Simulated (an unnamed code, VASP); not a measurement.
# One calculation of Cr, two programs

```
CELL_PARAMETERS angstrom
2.46857 0.00000 0.00000
-1.23429 2.13785 0.00000
0.00000 0.00000 8.69381
ATOMIC_POSITIONS crystal
Cr 0.00000 0.00000 0.00000
Cr 0.00000 0.00000 0.50000
Cr 0.33333 0.66667 0.75000
Cr 0.66667 0.33333 0.25000
```

Alike in both runs: functional PBEsol; k mesh 21 × 21 × 6; occupations gaussian, width 0.1 eV; no spin polarisation.

The unnamed code relaxed the structure, and its values are those at the end. VASP's run is a single point on that final structure, the one shown.

|  | VASP | unnamed code |
| --- | --- | --- |
| version | VASP 6.6.1 | unnamed code |
| potentials or method | VASP PAW PBE potentials, release 64 (Cr_pv) | scalar-relativistic, plane waves, PAW |
| plane-wave cutoff (eV) | 520 | 420 |
| valence electrons in the cell | 48 | 56 |

|  | VASP | unnamed code | unnamed code less VASP |
| --- | --- | --- | --- |
| gap on the k mesh at the Fermi level (eV) | none | none | - |
| pressure (GPa) | -0.5 | 0.0 | +0.51 |

A gap of «none» marks a metal or a gap that the smearing closes. The two sets of potentials don't hold the same shells in valence.

Caveats: the PAW data sets were made with another functional, which shifts forces and pressure a little (VASP); the run has no spin polarisation. Spin polarisation is off, so any magnetic state and its effect on volume and gap are missing.
